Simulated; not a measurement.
Computed with DFT PBE, scalar-relativistic, plane waves, PAW, and for the lanthanide a 4f-in-core norm-conserving potential. All cells share a 660 eV cutoff and Γ-centred k meshes spaced at most about 0.3 Å⁻¹ (about 0.25 or finer for metals, 2π included). No spin polarisation in the final relaxations.

All energies are static (0 K, no zero-point motion). All come from trial cells, and lower structures may exist.

Task: Order these relaxed structures of PrSi by energy, lowest first, with the energy over the lowest of them.
A.

```
CELL_PARAMETERS angstrom
3.68269 0.00000 0.00000
0.00000 3.68269 0.00000
0.00000 0.00000 3.68269
ATOMIC_POSITIONS crystal
Pr 0.00000 0.00000 0.00000
Si 0.50000 0.50000 0.50000
```

B.

```
CELL_PARAMETERS angstrom
0.00000 3.03733 3.03733
3.03733 0.00000 3.03733
3.03733 3.03733 0.00000
ATOMIC_POSITIONS crystal
Pr 0.50000 0.50000 0.50000
Si 0.00000 0.00000 0.00000
```

C.

```
CELL_PARAMETERS angstrom
3.89824 0.00000 0.00000
-1.94912 3.37598 0.00000
0.00000 0.00000 4.22114
ATOMIC_POSITIONS crystal
Pr 0.66667 0.33333 0.50000
Si 0.33333 0.66667 0.00000
```

Result: B (0 meV/atom), A (76 meV/atom), C (242 meV/atom). Forms: B rock salt type, Fm-3m; A caesium chloride type, Pm-3m; C tungsten carbide type, P-6m2. Counting Si atoms around Pr (those within 1.25 times the shortest such distance or 1.15 times the sum of covalent radii, 1.27 where that leaves under three): B has Pr 6; A has Pr 8; C has Pr 6.

Cells relaxed within their symmetry can be saddle points. Some candidate types were left out of the draw beforehand, so a known form may be missing.

The lanthanide is trivalent by construction, without f bands, f moments or other valences.

Cost: 3 of the runs behind this (PBE cell relaxation; inputs of 2 atoms) took 20 s to 3.3 min of wall time each, on one thread of Arm Neoverse V2. Launch command: `dft run input.yaml --threads 1 --pin off --max-ram 2560MiB --backend cpu --events-out ev --progress --plain --runs-dir out`. The hosts were shared, so the times are rough. The program was a development build.
